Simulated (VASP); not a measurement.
AlAs: band structure with LDA

AlAs:

```
Al As
1.0
     4.03970    0.00000    0.00000
     0.00000    5.71299    0.00000
     0.00000    0.00000    3.95359
Al As
2 2
Direct
  0.00000 0.99853 0.00000
  0.50000 0.49853 0.50000
  0.00000 0.25147 0.50000
  0.50000 0.75147 0.00000
```

The cell was built by a generator and isn't the measured one.

- Program: VASP 6.6.1
- Task: band structure
- Functional: LDA
- Potentials or basis: VASP PAW LDA potentials, release 64 (Al, As)
- Cutoff: 520 eV
- k mesh: 8 × 5 × 8
- Occupations: gaussian, width 0.02 eV
- Spin: no spin polarisation
- Further INCAR settings: ALGO = Normal; EDIFF = 1e-06; NBANDS = 16

The pressure is -1.3 GPa. The largest force is 0.008 eV/Å, the band gap on the k mesh is 1.22 eV and the band gap along the path is 1.22 eV.

Forces in eV/Å, atoms in the order of the input:
```
Al   0.000 -0.008  0.000
Al   0.000 -0.008  0.000
As   0.000  0.008  0.000
As   0.000  0.008  0.000
```

Stress tensor (GPa, compression positive):
```
-2.29  0.00  0.00
 0.00 -1.77  0.00
 0.00  0.00  0.06
```

Levels at the corners of the path, in eV from the valence-band top:
```csv
point,band 6,band 7,band 8,band 9,band 10,band 11
Γ,-0.18,-0.15,0.00,1.25,1.71,2.18
X,-3.00,-1.04,-1.04,3.13,3.13,5.39
X,-3.00,-1.04,-1.04,3.13,3.13,5.39
S,-2.30,-2.29,-2.29,1.22,1.22,2.06
S,-2.30,-2.29,-2.29,1.22,1.22,2.06
Y,-3.04,-0.87,-0.87,3.37,3.37,5.60
Y,-3.04,-0.87,-0.87,3.37,3.37,5.60
Γ,-0.18,-0.15,0.00,1.25,1.71,2.18
Γ,-0.18,-0.15,0.00,1.25,1.71,2.18
Z,-1.52,-1.29,-1.29,2.41,2.41,3.58
Z,-1.52,-1.29,-1.29,2.41,2.41,3.58
U,-0.99,-0.97,-0.97,1.80,1.80,4.47
U,-0.99,-0.97,-0.97,1.80,1.80,4.47
R,-3.28,-2.93,-2.93,4.07,4.07,5.34
R,-3.28,-2.93,-2.93,4.07,4.07,5.34
T,-0.96,-0.80,-0.80,1.97,1.97,4.50
T,-0.96,-0.80,-0.80,1.97,1.97,4.50
Z,-1.52,-1.29,-1.29,2.41,2.41,3.58
Y,-3.04,-0.87,-0.87,3.37,3.37,5.60
T,-0.96,-0.80,-0.80,1.97,1.97,4.50
U,-0.99,-0.97,-0.97,1.80,1.80,4.47
X,-3.00,-1.04,-1.04,3.13,3.13,5.39
S,-2.30,-2.29,-2.29,1.22,1.22,2.06
R,-3.28,-2.93,-2.93,4.07,4.07,5.34
```

It took 83 s on 1 thread of Intel(R) Xeon(R) 6975P-C (Granite Rapids) (shared host), peak memory 0.28 GiB.

Expect the measured gap to be larger: semilocal functionals such as LDA lack the derivative discontinuity.
